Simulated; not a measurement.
Theory: DFT PBE, scalar-relativistic, plane waves, PAW. Settings: cutoff 420 eV, Γ-centred meshes spaced at most about 0.3 Å⁻¹, and about 0.25 Å⁻¹ or finer for metals (2π included), Gaussian smearing. No spin polarisation.

These are static total energies at zero pressure.

Two relaxed structures of PtWS₃:

A.

```yaml
crystal:
  lattice:
    - [4.64524, 0.00000, 0.00000]
    - [0.00000, 4.64524, 0.00000]
    - [0.00000, 0.00000, 4.64524]
  atoms:
    - { symbol: Pt, position: [0.00000, 0.00000, 0.00000] }
    - { symbol: W, position: [0.50000, 0.50000, 0.50000] }
    - { symbol: S, position: [0.00000, 0.50000, 0.50000] }
    - { symbol: S, position: [0.50000, 0.00000, 0.50000] }
    - { symbol: S, position: [0.50000, 0.50000, 0.00000] }
```

B.

```yaml
crystal:
  lattice:
    - [2.34265, -4.15110, 0.00000]
    - [2.34265, 4.15110, 0.00000]
    - [0.00000, 0.00000, 4.85541]
  atoms:
    - { symbol: Pt, position: [0.50000, 0.50000, 0.50000] }
    - { symbol: W, position: [0.00000, 0.00000, 0.00000] }
    - { symbol: S, position: [0.00000, 0.00000, 0.50000] }
    - { symbol: S, position: [0.00000, 0.50000, 0.00000] }
    - { symbol: S, position: [0.50000, 0.00000, 0.00000] }
```

Question: Which form is favoured at zero pressure, and by what margin per atom?

Answer: B is lower, by 215 meV/atom. A has the cubic perovskite type, space group Pm-3m (No. 221), 20.0 Å³/atom and no gap on its mesh; B has space group Cmmm (No. 65), 18.9 Å³/atom and no gap. Counting S atoms around Pt and W (those within 1.25 times the shortest such distance or 1.15 times the sum of covalent radii, 1.27 where that leaves under three; the shortest distance is added where it exceeds 1.18 times the sum of covalent radii), A has Pt 12 from 3.3 Å, W 6 and B has Pt 2, W 6. B holds S–S chains (shortest 2.34 Å); in A the shortest S–S distance is 3.28 Å. The denser one is the lower, and pressure would at first widen the difference. Even the lower one lies +0.43 eV/atom against the reference forms of the elements (uncorrected), so neither is stable at this level. In A, Pt is surrounded by 12 S at 3.28 Å; W has 6 S at 2.32 Å; S is surrounded by 2 W at 2.32 Å, 4 Pt at 3.28 Å and 8 S at 3.28 Å. In B, Pt is surrounded by 2 S at 2.34 Å; W is surrounded by 6 S at 2.38–2.43 Å; S on a site of symmetry mmm has 2 Pt at 2.34 Å and 2 W at 2.43 Å; 1 more site not described. Both come from invented guesses. The lowest form computed isn't among them: it has space group P4mm (No. 99), 19.5 Å³/atom and lies 69 meV/atom below the best shown.

These runs have no spin–orbit coupling, which can matter for Pt and W. Cells relaxed within their symmetry can be saddle points. Some types were kept out of the candidates beforehand, so the set may lack a known form.
